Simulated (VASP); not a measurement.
**Input and output of a VASP PBE single-point calculation on RbCl (rocksalt)**

INCAR

```
ISMEAR = -1
GGA = PE
NSW = 0
ISIF = 2
SIGMA = 0.02
LCHARG = .FALSE.
NELM = 120
IBRION = -1
ENCUT = 520
LREAL = .FALSE.
EDIFF = 1E-7
PREC = Accurate
LWAVE = .FALSE.
NBANDS = 15
LASPH = .TRUE.
```

KPOINTS

```
KPOINTS created by Atomic Simulation Environment
0
Gamma
6 6 6
0 0 0
```

KPOINTS_OPT

```
special points
6
Reciprocal
0.0000000000 0.0000000000 0.0000000000 1
0.5000000000 0.0000000000 0.5000000000 1
0.5000000000 0.2500000000 0.7500000000 1
0.3750000000 0.3750000000 0.7500000000 1
0.5000000000 0.5000000000 0.5000000000 1
0.6250000000 0.2500000000 0.6250000000 1
```

POSCAR

```
Rb Cl
 1.0000000000000000
     0.0000000000000000    3.3058128383003114    3.3058128383003114
     3.3058128383003114    0.0000000000000000    3.3058128383003114
     3.3058128383003114    3.3058128383003114    0.0000000000000000
 Rb  Cl
   1   1
Cartesian
 -0.0000000000000000 -0.0000000000000000  0.0000000000000000
  3.3058128383003109  3.3058128383003109  3.3058128383003109
```

VASP ran with the recommended PBE PAW datasets (16 valence electrons in the cell).

Command

```
mpirun -np 1 vasp_std
```

OSZICAR

```
N       E                     dE             d eps       ncg     rms          rms(c)
DAV:   1     0.800004379664E+02    0.80000E+02   -0.69016E+03   480   0.929E+02
DAV:   2    -0.120786411114E+01   -0.81208E+02   -0.74059E+02   712   0.167E+02
DAV:   3    -0.689430688220E+01   -0.56864E+01   -0.56508E+01   627   0.445E+01
DAV:   4    -0.703531888965E+01   -0.14101E+00   -0.14097E+00   724   0.716E+00
DAV:   5    -0.703672170935E+01   -0.14028E-02   -0.14028E-02   656   0.711E-01    0.312E+00
DAV:   6    -0.667673455886E+01    0.35999E+00   -0.49948E-01   578   0.345E+00    0.238E+00
DAV:   7    -0.665406091746E+01    0.22674E-01   -0.12181E-01   641   0.184E+00    0.143E+00
DAV:   8    -0.666824754857E+01   -0.14187E-01   -0.17669E-02   580   0.811E-01    0.175E-01
DAV:   9    -0.666932751161E+01   -0.10800E-02   -0.14322E-03   606   0.202E-01    0.102E-01
DAV:  10    -0.666994978272E+01   -0.62227E-03   -0.54494E-04   501   0.147E-01    0.155E-02
DAV:  11    -0.666996582154E+01   -0.16039E-04   -0.25409E-05   634   0.326E-02    0.113E-02
DAV:  12    -0.666997252401E+01   -0.67025E-05   -0.13266E-05   501   0.216E-02    0.334E-03
DAV:  13    -0.666997260992E+01   -0.85916E-07   -0.24449E-07   655   0.332E-03
   1 F= -.66699726E+01 E0= -.66699726E+01  d E =-.144630E-11
       N       E                     dE             ncg
DAV:   1    -0.413044498064E+02   -0.28618E+04      180
DAV:   2    -0.545492299313E+03   -0.50419E+03      253
DAV:   3    -0.581047187862E+03   -0.35555E+02      250
DAV:   4    -0.581968632021E+03   -0.92144E+00      240
DAV:   5    -0.581987947086E+03   -0.19315E-01      258
DAV:   6    -0.581988256988E+03   -0.30990E-03      262
DAV:   7    -0.581988258760E+03   -0.17713E-05      266
DAV:   8    -0.581988258785E+03   -0.25376E-07      176
```

From OUTCAR

```
k-points           NKPTS =     16   k-points in BZ     NKDIM =     16   number of bands    NBANDS=     15

   NELECT =      16.0000    total number of electrons

   dimension x,y,z NGX =    36 NGY =   36 NGZ =   36
   dimension x,y,z NGXF=    72 NGYF=   72 NGZF=   72

  energy-cutoff  :      520.00
  volume of cell :       72.25
      direct lattice vectors                 reciprocal lattice vectors
     0.000000000  3.305812838  3.305812838    -0.151248732  0.151248732  0.151248732
     3.305812838  0.000000000  3.305812838     0.151248732 -0.151248732  0.151248732
     3.305812838  3.305812838  0.000000000     0.151248732  0.151248732 -0.151248732

 k-points in reciprocal lattice and weights: KPOINTS created by Atomic Simulation Env
   0.00000000  0.00000000  0.00000000       0.005
   0.16666667  0.00000000  0.00000000       0.037
   0.33333333  0.00000000  0.00000000       0.037
   0.50000000  0.00000000  0.00000000       0.019
   0.16666667  0.16666667  0.00000000       0.028
   0.33333333  0.16666667  0.00000000       0.111
   0.50000000  0.16666667  0.00000000       0.111
  -0.33333333  0.16666667  0.00000000       0.111
   ...

 E-fermi :  -1.4576

 k-point     1 :       0.0000    0.0000    0.0000
  band No.  band energies     occupation
      1     -25.8845      2.00000
      2     -13.9148      2.00000
      3      -9.9334      2.00000
      4      -9.9334      2.00000
      5      -9.9334      2.00000
      6      -1.9292      2.00000
      7      -1.9292      2.00000
      8      -1.9292      2.00000
      9       3.0247      0.00000
     10       6.0553      0.00000
     11       6.0553      0.00000
     12       6.0553      0.00000
     13       7.0297      0.00000
     14       7.0297      0.00000
     15      10.1353      0.00000

 k-point     2 :       0.1667    0.0000    0.0000
  band No.  band energies     occupation
      1     -25.8808      2.00000
      2     -13.9295      2.00000
      3      -9.9365      2.00000
      4      -9.9365      2.00000
      5      -9.9275      2.00000
      6      -2.1789      2.00000
      7      -2.0154      2.00000
      8      -2.0154      2.00000
      9       3.6363      0.00000
     10       5.8827      0.00000
     11       6.3951      0.00000
     12       6.3951      0.00000
     13       7.4270      0.00000
     14       7.4270      0.00000
     15      11.1789      0.00000

 k-point     3 :       0.3333    0.0000    0.0000
  band No.  band energies     occupation
      1     -25.8734      2.00000
      2     -13.9585      2.00000
      3      -9.9425      2.00000
      4      -9.9425      2.00000
      5      -9.9160      2.00000
      6      -2.5923      2.00000
      7      -2.1785      2.00000
      8      -2.1785      2.00000
      9       4.9623      0.00000
     10       5.8627      0.00000
     11       7.3311      0.00000
     12       7.3311      0.00000
     13       8.4366      0.00000
     14       8.4366      0.00000
     15      10.8247      0.00000

 k-point     4 :       0.5000    0.0000    0.0000
  band No.  band energies     occupation
      1     -25.8697      2.00000
      2     -13.9729      2.00000
      3      -9.9455      2.00000
      4      -9.9455      2.00000
      5      -9.9104      2.00000
      6      -2.7708      2.00000
      7      -2.2560      2.00000
      8      -2.2560      2.00000
      9       5.7740      0.00000
     10       5.9942      0.00000
     11       8.1716      0.00000
     12       8.1716      0.00000
     13       9.3872      0.00000
     14       9.3872      0.00000
     15       9.9936      0.00000

 k-point     5 :       0.1667    0.1667    0.0000
  band No.  band energies     occupation
      1     -25.8796      2.00000
      2     -13.9268      2.00000
      3      -9.9572      2.00000
      4      -9.9572      2.00000
      5      -9.9132      2.00000
      6      -2.2943      2.00000
      7      -1.9683      2.00000
      8      -1.9683      2.00000
      9       3.7418      0.00000
     10       5.4179      0.00000
     11       6.7486      0.00000
     12       6.7486      0.00000
     13       7.2528      0.00000
     14       7.7889      0.00000
     15      11.4589      0.00000

 k-point     6 :       0.3333    0.1667    0.0000
  band No.  band energies     occupation
      1     -25.8736      2.00000
      2     -13.9358      2.00000
      3      -9.9723      2.00000
      4      -9.9698      2.00000
      5      -9.9411      2.00000
      6      -2.4925      2.00000
      7      -2.1096      2.00000
      8      -2.0645      2.00000
      9       4.7187      0.00000
     10       5.2530      0.00000
     11       7.4732      0.00000
     12       7.6609      0.00000
     13       7.8349      0.00000
     14       8.4596      0.00000
     15      10.7738      0.00000

 k-point     7 :       0.5000    0.1667    0.0000
  band No.  band energies     occupation
      1     -25.8687      2.00000
      2     -13.9473      2.00000
      3      -9.9991      2.00000
      4      -9.9667      2.00000
      5      -9.9464      2.00000
      6      -2.6126      2.00000
      7      -2.2371      2.00000
      8      -2.2003      2.00000
      9       5.5920      0.00000
     10       5.8865      0.00000
     11       7.9138      0.00000
     12       8.3817      0.00000
     13       8.4735      0.00000
     14       9.1875      0.00000
     15       9.8044      0.00000

 k-point     8 :      -0.3333    0.1667    0.0000
  band No.  band energies     occupation
      1     -25.8699      2.00000
      2     -13.9500      2.00000
      3     -10.0162      2.00000
      4      -9.9461      2.00000
      5      -9.9219      2.00000
      6      -2.6272      2.00000
      7      -2.2438      2.00000
      8      -2.1518      2.00000
      9       5.4826      0.00000
     10       5.8698      0.00000
     11       7.6142      0.00000
     12       7.7628      0.00000
     13       8.4633      0.00000
     14       9.3819      0.00000
     15       9.8713      0.00000

 k-point     9 :      -0.1667    0.1667    0.0000
  band No.  band energies     occupation
      1     -25.8759      2.00000
      2     -13.9412      2.00000
      3      -9.9844      2.00000
      4      -9.9309      2.00000
      5      -9.9128      2.00000
      6      -2.4427      2.00000
      7      -2.1549      2.00000
      8      -2.0183      2.00000
      9       4.3966      0.00000
     10       5.6697      0.00000
     11       6.7071      0.00000
     12       7.3168      0.00000
     13       7.6989      0.00000
     14       8.2739      0.00000
     15      11.1477      0.00000

 k-point    10 :       0.3333    0.3333    0.0000
  band No.  band energies     occupation
      1     -25.8702      2.00000
      2     -13.9042      2.00000
      3     -10.0363      2.00000
      4     -10.0051      2.00000
      5     -10.0051      2.00000
      6      -2.4252      2.00000
      7      -2.0188      2.00000
      8      -2.0188      2.00000
      9       4.5972      0.00000
     10       5.0572      0.00000
     11       7.7827      0.00000
     12       8.4421      0.00000
     13       8.5176      0.00000
     14       8.5176      0.00000
     15       9.7307      0.00000

 k-point    11 :       0.5000    0.3333    0.0000
  band No.  band energies     occupation
      1     -25.8666      2.00000
      2     -13.8948      2.00000
      3     -10.1174      2.00000
      4     -10.0086      2.00000
      5     -10.0032      2.00000
      6      -2.3251      2.00000
      7      -2.1538      2.00000
      8      -2.0883      2.00000
      9       4.7059      0.00000
     10       6.0475      0.00000
     11       7.6420      0.00000
     12       8.3455      0.00000
     13       8.3667      0.00000
     14       9.2544      0.00000
     15       9.7922      0.00000

 k-point    12 :      -0.3333    0.3333    0.0000
  band No.  band energies     occupation
      1     -25.8665      2.00000
      2     -13.9179      2.00000
      3     -10.1067      2.00000
      4      -9.9794      2.00000
      5      -9.9629      2.00000
      6      -2.4601      2.00000
      7      -2.1992      2.00000
      8      -2.1832      2.00000
      9       5.4149      0.00000
     10       6.3554      0.00000
     11       7.4614      0.00000
     12       7.6747      0.00000
     13       8.4535      0.00000
     14       9.3641      0.00000
     15      10.5299      0.00000

 k-point    13 :       0.5000    0.5000    0.0000
  band No.  band energies     occupation
      1     -25.8656      2.00000
      2     -13.8680      2.00000
      3     -10.1773      2.00000
      4     -10.0292      2.00000
      5     -10.0292      2.00000
      6      -2.2513      2.00000
      7      -2.0321      2.00000
      8      -2.0321      2.00000
      9       4.2882      0.00000
     10       6.0743      0.00000
     11       7.7063      0.00000
     12       8.1113      0.00000
     13       8.3997      0.00000
     14       9.7294      0.00000
     15       9.7294      0.00000

 ...

  Total        0.2798921      0.2798921      0.2798921      0.0000000      0.0000000      0.0000000
  in kB        6.2063521      6.2063521      6.2063521      0.0000000      0.0000000      0.0000000
  external PRESSURE =       6.2063521 kB  Pullay stress =       0.0000000 kB

 POSITION                                       TOTAL-FORCE (eV/Angst)
 -----------------------------------------------------------------------------------
      0.00000      0.00000      0.00000        -0.000000     -0.000000     -0.000000
      3.30581      3.30581      3.30581         0.000000      0.000000      0.000000
 -----------------------------------------------------------------------------------
    total drift:                                0.000000      0.000000      0.000000

  FREE ENERGIE OF THE ION-ELECTRON SYSTEM (eV)
  ---------------------------------------------------
  free  energy   TOTEN  =        -6.6699726099 eV

  energy  without entropy=       -6.6699726099  energy(sigma->0) =       -6.66997261
```

```yaml
gap_between_bands_v_and_c: 4.95 eV
least_direct_gap: 4.95 eV
pressure: 0.6 GPa
```

Band v is the last that the valence electrons fill when counted band by band, and c is the next.

The run took about 23 s on one core of a shared host (Intel Xeon Platinum 8488C) and held 0.22 GiB at most.
